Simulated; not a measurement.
Theory: DFT PBE, scalar-relativistic, plane waves, PAW. Settings: cutoff 420 eV, Γ-centred meshes spaced at most about 0.3 Å⁻¹, and about 0.25 Å⁻¹ or finer for metals (2π included), Gaussian smearing. No spin polarisation.

These are static total energies at zero pressure.

Compare these two cells of Be2SbP3, each relaxed at this level.

A.

```
Be Sb P
1.0
     3.62249    0.00000    0.00000
     1.73551    5.16367    0.00000
     1.27612    1.20846    5.80362
Be Sb P
2 1 3
Direct
  0.55841 0.70649 0.07653
  0.44109 0.39649 0.87750
  0.03491 0.25766 0.58908
  0.96285 0.86543 0.21997
  0.07062 0.79566 0.83959
  0.93212 0.28970 0.08590
```

B.

```
Be Sb P
1.0
     3.71049    0.00000    0.00000
    -0.15029    5.92693    0.00000
    -1.01090   -2.23590   10.25608
Be Sb P
4 2 6
Direct
  0.87510 0.53188 0.50779
  0.04789 0.70223 0.21852
  0.94093 0.69676 0.90168
  0.09486 0.10897 0.30173
  0.55432 0.04896 0.60217
  0.48543 0.17296 0.98889
  0.41486 0.61839 0.81943
  0.61895 0.29522 0.33443
  0.40655 0.48493 0.60837
  0.53904 0.51728 0.19223
  0.01506 0.86895 0.44059
  0.00702 0.95346 0.08418
```

**Question.** Which form is favoured at zero pressure, and by what margin per atom?

**Answer.** B is lower, by 139 meV/atom. A has space group P1 (No. 1), 18.1 Å³/atom and no gap on its mesh; B has space group P1 (No. 1), 18.8 Å³/atom and no gap. The shortest distance is 2.14 Å (Be–P) in A and 2.06 Å (Be–P) in B. A holds P–P units of three or more atoms (shortest 2.22 Å); B holds P–P pairs (shortest 2.20 Å). The lower one is the more open, so pressure narrows the difference. In A, around Be on its first site lie 5 P at 2.14–2.36 Å and 1 Be at 2.49 Å; around Sb lie 1 Be at 2.51 Å, 1 P at 2.56 Å, 1 Be at 2.87 Å and 2 P at 3.00–3.11 Å; P on its first site has 1 Be at 2.14 Å, 1 P at 2.22 Å, 1 Be at 2.32 Å and 1 P at 2.36 Å; 3 more sites not described. In B, Be on its first site is surrounded by 4 P at 2.16–2.32 Å; around Sb on its first site lie 3 P at 2.55–2.64 Å; around P on its first site lie 2 Be at 2.06 Å and 1 P at 2.20 Å; 9 more sites not described. Origin: A and B, each invented, then shaken at random and relaxed again.

These runs have no spin–orbit coupling, which can matter for Sb. Cells relaxed within their symmetry can be saddle points.
